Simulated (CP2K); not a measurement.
Runs of CP2K 2026.2 on CoO. The structure is cubic, space group Pm-3m (No. 221). Conventional cell: a = 2.571 Å, b = 2.571 Å, c = 2.571 Å, α = 90.00°, β = 90.00°, γ = 90.00°. Co (site symmetry m-3m) is surrounded by 8 O at 2.23 Å. O (site symmetry m-3m) is surrounded by 8 Co at 2.23 Å. Measurements of this composition are mostly on another form, of space group No. 225.

| level | potentials or basis | smearing | NGRIDS | points a segment of the path (NPOINTS) | bands added on the path | CUTOFF of the grids | pressure (GPa) | moment (μB) |
| --- | --- | --- | --- | --- | --- | --- | --- | --- |
| LDA | GTH_POTENTIALS Co GTH-PADE-q17, O GTH-PADE-q6; TZVP-MOLOPT-PBE-GTH basis | fermi-dirac 0.0259 eV | 4 | 10 | 2 | 850 Ry | -8.8 | 3.00 |
| PBE | POTENTIAL_UZH Co GTH-PBE-q17, O GTH-PBE-q6; TZVP-MOLOPT-PBE-GTH basis | fermi-dirac 0.01 eV | 5 | 6 | 4 | 850 Ry | 12.9 | 3.00 |
| r2SCAN | POTENTIAL_UZH Co GTH-SCAN-q17, O GTH-SCAN-q6; TZVP-MOLOPT-SCAN-GTH basis | fermi-dirac 0.01 eV | 5 | 8 | 2 | 1250 Ry | (a) | 3.00 |
| PBEsol | POTENTIAL_UZH Co GTH-PBE-q17, O GTH-PBE-q6; TZVP-MOLOPT-PBE-GTH basis | fermi-dirac 0.05 eV | 5 | 6 | 4 | 850 Ry | 2.1 | 3.00 |

Alike in all rows: task band structure; spin collinear, ferromagnetic start; cell as given; k mesh 10 × 10 × 10.

Estimate the missing entries.

(a) 12.1.

Caveats: the basis of atomic orbitals isn't converged, which shifts pressures, moduli and gaps; a cell with one magnetic atom can't hold antiferromagnetic order, which such compounds often take; the potentials were made for another functional, which shifts forces and pressure (some runs).

Wall-clock times with 2 atoms in the input: PBEsol band structure, 2.9 min; LDA band structure, 3 min; PBE band structure, 3.7 min; r2SCAN band structure, 4.9 min. They ran on one thread of Arm Neoverse V1. Launch command: `OMP_NUM_THREADS=1 cp2k.psmp -i coo_bands.inp -o coo_bands.out`. The times give a sense of scale, and aren't a controlled comparison. The hosts were shared, so the times are rough.
